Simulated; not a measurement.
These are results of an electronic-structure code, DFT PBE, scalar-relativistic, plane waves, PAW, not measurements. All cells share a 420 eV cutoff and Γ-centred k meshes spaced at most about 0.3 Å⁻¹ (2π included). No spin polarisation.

Temperature and zero-point effects are left out.

Two relaxed structures of Sn3Pb2S5:

A.

```yaml
crystal:
  lattice:
    - [-2.09252, 2.09252, 14.80383]
    - [2.09252, -2.09252, 14.80383]
    - [2.09252, 2.09252, -14.80383]
  atoms:
    - { symbol: Sn, position: [0.70143, 0.70143, 0.00000] }
    - { symbol: Sn, position: [0.29857, 0.29857, 0.00000] }
    - { symbol: Sn, position: [0.50000, 0.50000, 0.00000] }
    - { symbol: Pb, position: [0.09997, 0.09997, 0.00000] }
    - { symbol: Pb, position: [0.90003, 0.90003, 0.00000] }
    - { symbol: S, position: [0.00000, 0.00000, 0.00000] }
    - { symbol: S, position: [0.59901, 0.59901, 0.00000] }
    - { symbol: S, position: [0.20318, 0.20318, 0.00000] }
    - { symbol: S, position: [0.79682, 0.79682, 0.00000] }
    - { symbol: S, position: [0.40099, 0.40099, 0.00000] }
```

B.

```yaml
crystal:
  lattice:
    - [3.65568, -2.08879, 0.00000]
    - [3.65568, 2.08879, 0.00000]
    - [-2.33206, 0.00000, 17.06198]
  atoms:
    - { symbol: Sn, position: [0.98474, 0.98474, 0.99455] }
    - { symbol: Sn, position: [0.58566, 0.58566, 0.79871] }
    - { symbol: Sn, position: [0.78149, 0.78149, 0.39661] }
    - { symbol: Pb, position: [0.17549, 0.17549, 0.59773] }
    - { symbol: Pb, position: [0.37506, 0.37506, 0.19572] }
    - { symbol: S, position: [0.25805, 0.25805, 0.89444] }
    - { symbol: S, position: [0.85859, 0.85859, 0.69918] }
    - { symbol: S, position: [0.45626, 0.45626, 0.49185] }
    - { symbol: S, position: [0.05802, 0.05802, 0.29708] }
    - { symbol: S, position: [0.65584, 0.65584, 0.08973] }
```

Question: Which would you expect to be lower, and how large is the difference?

Answer: They are level within the accuracy (1 meV/atom apart, with B the lower in these runs). A has Sn and Pb ordered on rock salt sites, space group I4/mmm (No. 139), 25.9 Å³/atom and a gap of 0.09 eV on its mesh; B has Sn and Pb ordered on rock salt sites, space group Cm (No. 8), 26.1 Å³/atom and a gap of 0.15 eV. Counting S atoms around Pb and Sn (those within 1.25 times the shortest such distance or 1.15 times the sum of covalent radii, 1.27 where that leaves under three; the shortest distance is added where it exceeds 1.18 times the sum of covalent radii; a slash parts the counts of unlike sites), A has Sn 6/6 from 2.9 Å, Pb 6 and B has Sn 6, Pb 6. In A, Sn on a site of symmetry 4mm is surrounded by 6 S at 2.82–3.03 Å; around Pb lie 6 S at 2.96–3.06 Å; S on a site of symmetry 4/mmm is surrounded by 4 Sn at 2.96 Å and 2 Pb at 2.96 Å; 3 more sites not described. In B, Sn on its first site has 3 S at 2.81–2.84 Å and 3 S at 3.05–3.09 Å; around Pb on its first site lie 6 S at 2.92–3.08 Å; around S on its first site lie 3 Sn at 2.81–2.85 Å and 3 Sn at 3.05–3.09 Å; 7 more sites not described. Both come from invented guesses. Shaken at random and relaxed again, B came back.

Spin–orbit coupling, which can matter for Pb, is left out. Kohn–Sham gaps at this level usually fall short of measured ones. The missing spin–orbit coupling can work the other way here. Cells without such a test can be saddle points.
